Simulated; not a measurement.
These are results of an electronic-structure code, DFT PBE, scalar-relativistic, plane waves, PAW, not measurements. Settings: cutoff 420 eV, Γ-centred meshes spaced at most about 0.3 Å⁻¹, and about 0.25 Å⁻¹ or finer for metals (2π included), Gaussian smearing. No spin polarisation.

Temperature and zero-point effects are left out.

Question: Order these relaxed structures of Ga5SiTe2 by energy, lowest first, with the energy over the lowest of them.
A. Space group I4/mcm (No. 140), tetragonal, a = 11.487 Å, c = 5.668 Å. Ga on a site of symmetry m has 2 Si at 2.79 Å, 2 Te at 3.04–3.15 Å, 6 Ga at 3.27–3.49 Å and 2 Te at 3.42 Å; Ga on a site of symmetry -42m has 2 Ga at 2.83 Å and 4 Te at 3.04 Å; Si has 8 Ga at 2.79 Å and 2 Si at 2.83 Å; around Te lie 6 Ga at 3.04–3.15 Å and 4 Ga at 3.42 Å.
B. Space group P-42m (No. 111), tetragonal, a = 6.006 Å, c = 6.097 Å. Ga on a site of symmetry m is surrounded by 1 Si at 2.46 Å, 1 Ga at 2.49 Å and 2 Te at 2.77 Å; Ga on a site of symmetry -42m has 4 Ga at 2.49 Å; around Si lie 4 Ga at 2.46 Å; around Te lie 4 Ga at 2.77 Å.

Answer: B (0 meV/atom), A (152 meV/atom). Counting Si or Te atoms around Ga (for each partner element, those within 1.25 times its shortest distance or 1.15 times the sum of covalent radii, where it is the nearest in units of that sum or under 1.3; the shortest distance is added where it exceeds 1.18 times the sum of covalent radii; a slash parts the counts of unlike sites): B has Ga 3/8 from 4.3 Å; A has Ga 4/6. Both come from invented guesses.

These runs have no spin–orbit coupling, which can matter for Te. In P-42m an odd number of electrons in the primitive cell allows no gap without spin; a larger cell or a magnetic state could open one. Cells relaxed within their symmetry can be saddle points. Some structure types and database cells were kept out of the candidates from the start, so a known form may be missing.
